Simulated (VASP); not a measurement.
**CdO in VASP: a PBE single point**

CdO in the zincblende structure, strained and with displaced atoms is computed at one geometry. Runs: PBE. The results are then set beside those of the unnamed code for the same cell. This is a trial cell built on a prototype, not taken from a measured structure, and it needn't be the compound's ground state.

The runs shown are made with VASP 6.6.1. PAW datasets, plane waves. Spin-unpolarised throughout. Whether this structure exists isn't addressed.

The symmetry is P1 (No. 1, triclinic); a = 3.544 Å, b = 3.559 Å, c = 3.644 Å, α = 62.2°, β = 62.0°, γ = 61.2° in the conventional setting, 16.90 Å³ an atom. Near Cd stand 4 O at 2.16–2.29 Å; near O stand 4 Cd at 2.16–2.29 Å.

As a file:

```cif
data_structure
_symmetry_space_group_name_H-M 'P 1'
_symmetry_Int_Tables_number 1
_cell_length_a 3.7192
_cell_length_b 3.7039
_cell_length_c 3.6441
_cell_angle_alpha 57.658
_cell_angle_beta 57.800
_cell_angle_gamma 58.340
_cell_volume 33.81
loop_
_atom_site_label
_atom_site_type_symbol
_atom_site_fract_x
_atom_site_fract_y
_atom_site_fract_z
_atom_site_occupancy
Cd1 Cd 0.99350 0.01030 0.99100 1
O1 O 0.24540 0.25710 0.24210 1
```

```
level  gap (eV)  pressure (GPa)  largest force (eV/Å)  unnamed: gap (eV)  unnamed: pressure (GPa)  unnamed: force (eV/Å)
  PBE     0.07*            1.59                 0.459              0.07                    0.49                 0.411
```

A star marks a gap among the mesh's points alone.

Forces up to 0.46 eV/Å (PBE) show atoms off their equilibrium places at that level. Each program uses its own PAW datasets and cutoff. VASP's cell holds 18 valence electrons and the unnamed code's 26.

Which input would start the first run of this session?

One input that does so (others would too):

INCAR

```
ENCUT = 520.000000
SIGMA = 0.020000
EDIFF = 1.00e-07
GGA = PE
PREC = Accurate
IBRION = -1
ISIF = 2
ISMEAR = -1
NBANDS = 16
NELM = 120
NSW = 0
LASPH = .TRUE.
LCHARG = .FALSE.
LWAVE = .FALSE.
LREAL = .FALSE.
```

KPOINTS

```
KPOINTS created by Atomic Simulation Environment
0
Gamma
8 8 8
0 0 0
```

POSCAR

```
Cd O
 1.0000000000000000
     0.0597000000000000    2.6290000000000000    2.6301000000000001
     2.6179999999999999    0.0706000000000000    2.6192000000000002
     2.5754999999999999    2.5754999999999999    0.1131000000000000
 Cd  O
   1   1
Cartesian
  2.6385978500000000  5.1649591800000003  2.7520642099999999
  1.3112667300000000  1.2868364100000000  1.3462043700000002
```

Potentials: the recommended PBE PAW datasets, 18 valence electrons in the neutral cell.

On the command line:

```
> mpirun -np 1 vasp_std
```

The PBE single point behind this (2 atoms in its input) took 1.9 min on one MPI rank of Intel Xeon Platinum 8488C. The host was shared with other jobs.
